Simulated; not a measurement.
Here is an unrelaxed guess for HfAl₃N₄.

```cif
data_structure
_symmetry_space_group_name_H-M 'P4/mmm'
_symmetry_Int_Tables_number 123
_cell_length_a 3.3636
_cell_length_b 3.3636
_cell_length_c 9.5137
_cell_angle_alpha 90.000
_cell_angle_beta 90.000
_cell_angle_gamma 90.000
_cell_volume 107.64
loop_
_atom_site_label
_atom_site_type_symbol
_atom_site_symmetry_multiplicity
_atom_site_Wyckoff_symbol
_atom_site_fract_x
_atom_site_fract_y
_atom_site_fract_z
_atom_site_occupancy
Hf1 Hf 1 a 0.00000 0.00000 0.00000 1
Al1 Al 2 h 0.50000 0.50000 0.75000 1
Al2 Al 1 b 0.00000 0.00000 0.50000 1
N1 N 2 g 0.00000 0.00000 0.75000 1
N2 N 1 d 0.50000 0.50000 0.50000 1
N3 N 1 c 0.50000 0.50000 0.00000 1
```

Level of theory: DFT PBE, scalar-relativistic, plane waves, PAW. Cutoff 420 eV; k points 6×6×2 on the computed 8-atom cell (Γ-centred); Gaussian smearing, width 0.10 eV; no spin polarisation.

Energies over the elements count from the elements' standard structures at the same level (N₂ as a molecule), with no fitted energy shifts.

Q: How far from equilibrium is it?

A: The pressure is -36.1 GPa (the mean over three directions, positive in compression), the largest force is 0.85 eV/Å, and the energy is −0.46 eV/atom against the elements. The shortest distance is 2.38 Å.

Q: Is it a good guess?

A: A rough one: relaxing gains about 0.63 eV/atom (the start's value is from the coarse mesh, so the gain is rough) in 14 ionic steps and ends at −1.10 eV/atom on the finer mesh. The symmetry stays P4/mmm (No. 123). The volume per atom shrinks by 28.5 %, from 13.5 to 9.6 Å³. The shortest distance goes from 2.38 Å (Al–N and Hf–N) to 1.96 Å (Al–N). Conventional cell: a = 3.015 Å, c = 8.470 Å. Hf is surrounded by 4 N at 2.13 Å, 2 N at 2.27 Å, 4 Hf at 3.01 Å and 8 Al at 3.10 Å; around Al on a site of symmetry 4mm lie 1 N at 1.99 Å, 5 N at 2.13–2.25 Å, 8 Al at 2.91–3.01 Å and 4 Hf at 3.10 Å; around N on a site of symmetry 4mm lie 1 Al at 1.96 Å, 4 Al at 2.13 Å and 1 Hf at 2.27 Å; 3 more sites not described.

The last run used a 12×12×6 mesh (in the run's order of axes) for its 8-atom cell and Gaussian smearing of 0.10 eV. Spin–orbit coupling, which can matter for Hf, is left out. The relaxation can't lower the symmetry of the start, and the grade says only how near the guess is to its own end. Symmetry constrained the relaxation, so the result can be a saddle point. Another cell of HfAl3N4 relaxed alike, in P-4m2, lies 84 meV/atom lower, so this cell isn't the stable form at this level.

Wall times with 8 atoms in the input, where recorded: PBE single point, 4.8 s; PBE cell relaxation (3 runs), 51 s to 1.9 min each. They ran on one thread of Intel Xeon Platinum 8259CL (Skylake/Cascade Lake). Launch command: `dft run input.yaml --threads 1 --pin off --max-ram 2560MiB --backend cpu --events-out ev --progress --plain --runs-dir out`. Each time covers all that its run computed. The hosts were shared with other jobs. The program was a development build.
